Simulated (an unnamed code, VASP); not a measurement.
**Two plane-wave programs on Co**

File INCAR:

```
SYSTEM = Co
PREC = Accurate
ENCUT = 520
EDIFF = 1E-6
ISMEAR = -1
SIGMA = 0.1
LREAL = .FALSE.
LASPH = .TRUE.
NELM = 100
ALGO = Normal
ISIF = 2
LWAVE = .FALSE.
LCHARG = .FALSE.
GGA = PE
NBANDS = 16
```

KPOINTS

```
regular mesh
0
G
  12 12 12
  0 0 0
```

Contents of POSCAR:

```
Co
1.0
    0.0000000000      2.3951251166      2.3951251166
    2.3951251166      0.0000000000      2.3951251166
    2.3951251166      2.3951251166      0.0000000000
Co
2
Direct
    0.1250000000      0.1250000000      0.1250000000
    0.8750000000      0.8750000000      0.8750000000
```

Input for the unnamed code:

```yaml
crystal:
  lattice:
    - [0.0, 2.3951251166, 2.3951251166]
    - [2.3951251166, 0.0, 2.3951251166]
    - [2.3951251166, 2.3951251166, 0.0]
  atoms:
    - { symbol: Co, position: [0.125, 0.125, 0.125] }
    - { symbol: Co, position: [0.875, 0.875, 0.875] }
hamiltonian:
  xc: pbe
  pseudopotentials:
    kind: paw
    paw:
      Co: "pseudopotentials/Co.paw"
basis:
  ecutwfc: 420
  fft_grid_basis: typed
kpoints:
  mp_grid: { grid: [12, 12, 12], shift: [0, 0, 0] }
magnetization:
  spin_polarized: false
scf:
  occupations: { method: fermi_dirac, width: 0.1 }
  lower_state_search: "off"
output:
  stress: true
```

Alike in both runs: task single point; functional PBE; k mesh 12 × 12 × 12; occupations fermi-dirac, width 0.1 eV; no spin polarisation.

```csv
,VASP,unnamed code
version,VASP 6.6.1,unnamed code
potentials or method,"VASP PAW PBE potentials, release 64 (Co)","plane waves (420 eV) with PAW, scalar-relativistic"
plane-wave cutoff (eV),520,420
valence electrons in the cell,18,34
```

|  | VASP | unnamed code | unnamed code less VASP |
| --- | --- | --- | --- |
| pressure (GPa) | 11.4 | 13.2 | +1.82 |

The two sets of potentials don't hold the same shells in valence.

Caveats: the run has no spin polarisation. Spin polarisation is off, so any magnetic state and its effect on volume and gap are missing.

Run times:

- unnamed code: 3.4 s of wall time on 1 thread of an Intel Xeon Platinum 8259CL (Skylake/Cascade Lake), started by `dft run input.yaml --threads 1 --pin off --max-ram 3584MiB --backend cpu --events-out ev --progress --plain --runs-dir out`.

Each time is that of a single run on a shared host, so it is rough. A run may also have computed things that aren't shown. The unnamed code was a development build.
